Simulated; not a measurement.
**In₃GeO₂: competing structures**

Computed with an electronic-structure code, DFT PBE, scalar-relativistic, plane waves, PAW. Settings: cutoff 420 eV, Γ-centred meshes spaced at most about 0.3 Å⁻¹, and about 0.25 Å⁻¹ or finer for metals (2π included), Gaussian smearing. No spin polarisation.

Formation energies are uncorrected and refer to the elements' standard structures at the same level (O₂ as a molecule).

Temperature and zero-point effects are left out. Only the structures computed here compete, so a lower one can exist. In Cmmm, P4mm, P6/mmm, P4/mmm, P6mm and others an odd number of electrons in the primitive cell allows no gap without spin; a larger cell or a magnetic state could open one.

Invented guesses were relaxed alike, and ends that match in structure were merged. ΔE counts from the first row. Coordination counts O atoms around Ge and In (those within 1.25 times the shortest such distance or 1.15 times the sum of covalent radii; a plus sign parts nearer from farther groups; the shortest distance is added where it is long for a bond; a slash parts the counts of unlike sites). The ends were matched against large subsets of the Crystallography Open Database and the Materials Project, so a missing match doesn't prove that a structure is unreported.

```csv
#,reached from,type and space group,atoms,Å³/atom,coordination,ΔE (meV/atom),gap on mesh (eV),in databases
1,LaAl2Cu3 type (Cmmm),Cmmm (No. 65),6,20.8,"In 4/4 from 3.8 Å, Ge 8 from 4.1 Å",0,0.00,no match
2,random cell,P4mm (No. 99),6,30.9,"In 1+1/2, Ge 1",249,0.00,no match
3,YB2Ir3 type (P6/mmm),P6/mmm (No. 191),6,18.9,"In 4, Ge 6 from 3.7 Å",320,0.00,no match
4,random cell,P4/mmm (No. 123),6,29.7,"In 4/4 from 3.8 Å, Ge 4 from 2.2 Å",409,0.00,no match
5,random cell,P6mm (No. 183),6,19.4,"In 1/6 from 2.9 Å, Ge 12 from 3.9 Å",493,0.00,no match
6,Eu2CuSi3 type (P-6m2),P-6m2 (No. 187),6,19.6,"In 6 from 3.1 Å, Ge 6 from 3.1 Å",964,0.00,no match
```

The lowest: Space group Cmmm (No. 65), orthorhombic, a = 5.693 Å, b = 14.132 Å, c = 3.097 Å. Around In on a site of symmetry m2m lie 4 O at 2.25 Å and 1 Ge at 2.73 Å; In on a site of symmetry mmm has 2 In at 3.10 Å and 4 Ge at 3.24 Å; around Ge lie 2 In at 2.73 Å, 2 Ge at 3.10 Å and 4 In at 3.24 Å; around O lie 4 In at 2.25 Å. Its energy over the elements is −0.55 eV/atom. It lies below the elements, which doesn't yet make it stable against other compounds or structures. An observed structure of this formula, if there is one, may be missing.

Space group Cmmm (No. 65). a = 5.693 Å, b = 14.132 Å, c = 3.097 Å, α = 90.00°, β = 90.00°, γ = 90.00°
| atom | site | symmetry | x | y | z |
| --- | --- | --- | --- | --- | --- |
| In | 4i | m2m | 0.0000 | 0.1934 | 0.0000 |
| In | 2c | mmm | 0.5000 | 0.0000 | 0.5000 |
| Ge | 2a | mmm | 0.0000 | 0.0000 | 0.0000 |
| O | 4f | ..2/m | 0.7500 | 0.2500 | 0.5000 |

The second: Space group P4mm (No. 99), tetragonal, a = 4.326 Å, c = 9.908 Å. In on a site of symmetry 2mm has 2 O at 2.41 Å, 4 In at 3.06 Å and 2 Ge at 3.10 Å; In on a site of symmetry 4mm is surrounded by 1 O at 2.24 Å and 1 O at 2.66 Å; around Ge lie 1 O at 1.72 Å and 4 In at 3.10 Å; around O on its first site lie 1 Ge at 1.72 Å and 1 In at 2.24 Å; 1 more site not described. The shortest distance is 2.25 Å (In–O) in the first and 1.72 Å (Ge–O) in the second. Cells relaxed within their symmetry can be saddle points. Some candidate types were left out of the draw beforehand, so a known form may be missing.
